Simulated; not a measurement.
## Charge transition levels of F started in the widest void in rocksalt MgO

Supercell of 65 atoms (a = 8.429 Å, b = 8.429 Å, c = 8.429 Å, α = 90.00°, β = 90.00°, γ = 90.00°), the single k point (¼, ¼, ¼) without its symmetry partners, the program with PAW and plane waves, without spin–orbit coupling. Each charge state was relaxed with PBEsol; other functionals are single points on PBEsol atoms; where several starts ran, each row takes the lowest. The valence top and gap of the host come from its small cell on a dense mesh, with the band extrema sought between the mesh points, lined up by the mean potential. Energies hold the monopole and alignment terms (assumed dielectric constant 9.8) and put the Fermi level at the host's valence top.

PBEsol (host gap 4.62 eV):

```csv
charge,energy less that of q = +1 (eV),moment (μB),nearest atoms to the placed atom or the middle of the vacant sites (Å)
+1,0.000,0 (no spin),"Mg 2.09, Mg 2.09, Mg 2.19, Mg 2.21, Mg 2.35, Mg 2.35"
0,2.487,1.0,"Mg 1.86, Mg 1.87, Mg 1.87, O 1.88, O 2.33, O 2.33"
−1,3.962,0 (no spin),"Mg 1.88, Mg 1.88, Mg 1.88, Mg 1.88, O 2.17, O 2.17"
```

(1) Where do the PBEsol transition levels lie? A level (q/q′) is [E(q′) − E(q)]/(q − q′).

HSE06 (host gap 6.46 eV):

| charge | energy less that of q = +1 (eV) | moment (μB) | nearest atoms to the placed atom or the middle of the vacant sites (Å) |
| --- | --- | --- | --- |
| +1 | 0.000 | 0 (no spin) | Mg 2.09, Mg 2.09, Mg 2.19, Mg 2.21, Mg 2.35, Mg 2.35 |
| 0 | 3.575 | 1.0 | Mg 1.86, Mg 1.87, Mg 1.87, O 1.88, O 2.33, O 2.33 |
| −1 | 6.121 | 0 (no spin) | Mg 1.88, Mg 1.88, Mg 1.88, Mg 1.88, O 2.17, O 2.17 |

(2) Where do the HSE06 transition levels lie? A level (q/q′) is [E(q′) − E(q)]/(q − q′).

(3) By HSE06 the formation energies against the elements at the valence top are -1.30 eV (q = +1), 2.28 eV (q = 0), 4.83 eV (q = −1). Which of these states is stable with the Fermi level 1.61 eV above the valence top?

Semilocal functionals tend to spread a hole or an electron that a hybrid traps, and a hybrid on PBEsol atoms lacks the distortion that traps it.

Each state relaxed from few starts and may have missed a lower structure; the structure can change with the charge, also beyond the atoms listed.

## Answers

(1) Among the charges computed, from the valence top: (+1/−1) at 1.98 eV. The state 0 is never the lowest among those computed.

(2) Among the charges computed, from the valence top: (+1/−1) at 3.06 eV. The state 0 is never the lowest among those computed.

(3) E(q) + q·E_F gives 0.31 eV (q = +1), 2.28 eV (q = 0), 3.22 eV (q = −1), so q = +1 (charges beyond the list could lie lower).

Fluorine acts as an amphoteric, negative-U defect among the charges computed: both functionals pass directly from +1 to −1 near mid-gap, so it would compensate holes or electrons rather than supply free carriers. The negative state fits fluoride with a filled 2p shell, drawn towards Mg. In the positive state the closest listed neighbours are all Mg, which argues against a fluorine cation bound to oxygen. More probably fluorine remains fluoride and the two missing electrons come from oxygen, perhaps paired in a peroxide-like O–O bond. The neutral state has an F–O contact of 1.88 Å, far longer than a normal single bond, which suggests a weak three-electron bond with a half-filled antibonding orbital. Adding an electron breaks that bond, while removing one allows the holes to pair, so the odd-electron state loses on both sides. The HSE06 gap is still below the experimental one, probably because its fraction of exact exchange is too small for so weakly screening an oxide. An O–O distance or a hole density would be needed to confirm the peroxide picture.

Wall time of the runs, where recorded: PBEsol single point (5 runs, 2 to 64 atoms), 0.5 to 16 s each on 7 to 8 threads, plus one NVIDIA GB300 GPU for 3 of the runs; PBEsol relaxation (3 runs, 65 atoms), 5.6 to 50 s each on one NVIDIA GB200 or H100 GPU, with 2 to 8 threads; HSE06 single point (8 runs, 2 to 65 atoms), 3.9 s to 3.8 min each on 2 to 8 threads, plus one NVIDIA GB200 or GB300 or H100 GPU for 6 of the runs. They ran on 2 to 8 threads of AMD EPYC 7R13 or Arm Neoverse V2 (where recorded), plus one NVIDIA GB200 or GB300 or H100 GPU for 12 of the runs. The times give a sense of scale, and aren't a controlled comparison. Some machines were shared, and the program was a development build.
